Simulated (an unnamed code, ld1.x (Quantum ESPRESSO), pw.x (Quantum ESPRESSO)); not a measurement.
# What a changed setting does to a pw.x run (fcc Ta)

Potential: ultrasoft, ld1.x (Quantum ESPRESSO) 7.5, PBE; core [Kr] 4d10 4f14, reference 5s2 5p6 5d3 6s2 6p0; waves: 5s (bound): rcut 1.40, rcutus 1.45 bohr; 6s (bound): rcut 1.40, rcutus 1.45 bohr; 5p (bound): rcut 2.15, rcutus 2.70 bohr; 6p (bound, empty): rcut 2.15, rcutus 2.70 bohr; 5d (bound): rcut 2.10, rcutus 2.75 bohr; 5d channel at 1.95 Ry: rcut 2.10, rcutus 2.75 bohr; local part: all-electron potential smoothed inside 1.25 bohr (lloc = -1); core correction: none; augmentation: PSQ, inside the norm-conserving radii.

The reference run (k-mesh 13³, cutoffs 45/360 Ry, Fermi–Dirac 0.01 Ry, mixing_beta 0.4, conv_thr 1e-9, no spin) gives -1.67 GPa at 18.931 Å³/atom, where all-electron LAPW gives -0.85 GPa. This run, with its own iteration cap, changes smearing to box, a wrong or extreme entry chosen on purpose.

```
&control
  calculation='scf', prefix='x', pseudo_dir='./', outdir='./tmp', tstress=.true., disk_io='none'
/
&system
  ibrav=0, nat=1, ntyp=1, ecutwfc=45, ecutrho=360, nbnd=14,
  occupations='smearing', smearing='box', degauss=0.01
/
&electrons
  conv_thr=1e-09, mixing_beta=0.4, electron_maxstep=70
/
ATOMIC_SPECIES
Ta 1.0 Ta.UPF
CELL_PARAMETERS angstrom
  0.00000000 2.11534489 2.11534489
  2.11534489 0.00000000 2.11534489
  2.11534489 2.11534489 0.00000000
ATOMIC_POSITIONS crystal
Ta 0.0000 0.0000 0.0000
K_POINTS automatic
13 13 13 0 0 0
```

```bash
pw.x < Ta.scf.in > Ta.scf.out
```

Q: How does the run end?

A: It stops with "set_occupations: smearing box unknown".

```
Error in routine  set_occupations (1):
      smearing box unknown
```

One of the runs behind this needed 2 s on one thread of Arm Neoverse V2. The host was shared with other jobs.
